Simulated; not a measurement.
FeBiO3 under strain — 57Fe Mössbauer parameters

Cell: a structure deposited in the COD, relaxed with PBE at fixed cell and then changed (z compressed by 3 %, ions relaxed).

```
CELL_PARAMETERS angstrom
2.78471 1.60775 2.22864
-2.78471 1.60775 2.22864
0.00000 -3.21551 2.22864
ATOMIC_POSITIONS crystal
Fe 0.50000 0.50000 0.50000
Bi 0.00000 0.00000 0.00000
O 0.00000 0.50000 0.50000
O 0.50000 0.00000 0.50000
O 0.50000 0.50000 0.00000
```

Sites (sets of like atoms) are named by element and the number of their first atom in this list.

Method: Kohn–Sham DFT, PBE, plane waves and PAW, scalar-relativistic, collinear spin, 420 eV cutoff, Γ-centred 12×12×12 k-points, Fermi–Dirac smearing 0.05 eV. Start moments as typed (μB): 5 on each Fe, none on the rest. The program fits them to the shells of the files, so those used differ somewhat.

Isomer shifts (against α-Fe) follow from the electron density at the nucleus, δ = α(ρ − ρ₀), with α = -0.366 mm s⁻¹ a₀³ and ρ₀ = 14904.00 a₀⁻³ from a line fitted to 10 measured compounds at this level of theory (rms miss 0.11 mm/s). ΔE_Q = ½eQV_zz(1 + η²/3)^½ with Q = 0.160 b for the 14.4 keV state. B_c is the Fermi-contact field along the atom's own moment; orbital and dipolar fields are not included.

Problem. Where do the absorption lines lie when the magnetic splitting is averaged out (above the ordering temperature, with the gradients of this state)?

Solution. Fe (1 atom a cell): δ = 0.48, |ΔE_Q| = 0.01 mm/s, a single line at 0.48 mm/s.

Problem. And the six lines of Fe from the contact field alone, leaving the quadrupole term aside?

Solution. With |B_c| = 14.3 T and nuclear moments 0.090604 and -0.15532 μN the lines lie at -1.83, -0.86, 0.11, 0.84, 1.81, 2.78 mm/s, in the ratio 3:2:1:1:2:3 for a powder.

The run finds no gap above 0.1 eV (a metal, or nearly one), so the gradients can move by 10 % or more with the k-mesh. Semilocal functionals can leave a metal where correlation in the d or f shell opens a gap in the real compound, and that would change the values at and beside Fe. With these PAW files V_zz is typically within 2 to 3 % of all-electron values, but misses above 10 % occur on Fe. At this changed cell the PBE pressure is -6 GPa. Measured BiFeO3 orders antiferromagnetically, but in this run all moments are parallel, as the start or the cell imposes: fields and spin densities carried over to other atoms belong to this order alone, and gaps, moments and gradients can differ too. Semilocal functionals underestimate the core's spin polarisation, so contact fields of ionic iron come out too small in magnitude. On Fe B_c is a small difference of large parts, and can be wrong severalfold and even in sign.

The relaxation (1 step) took 46 s of wall time (44 s of CPU time) and 0.94 GiB at its peak, on 1 thread of Intel Xeon 6975P-C (Granite Rapids) (x86_64; 16 cores open to the job, memory cap 3.0 GiB, no GPU), a shared host with a load of 0.4 a core.
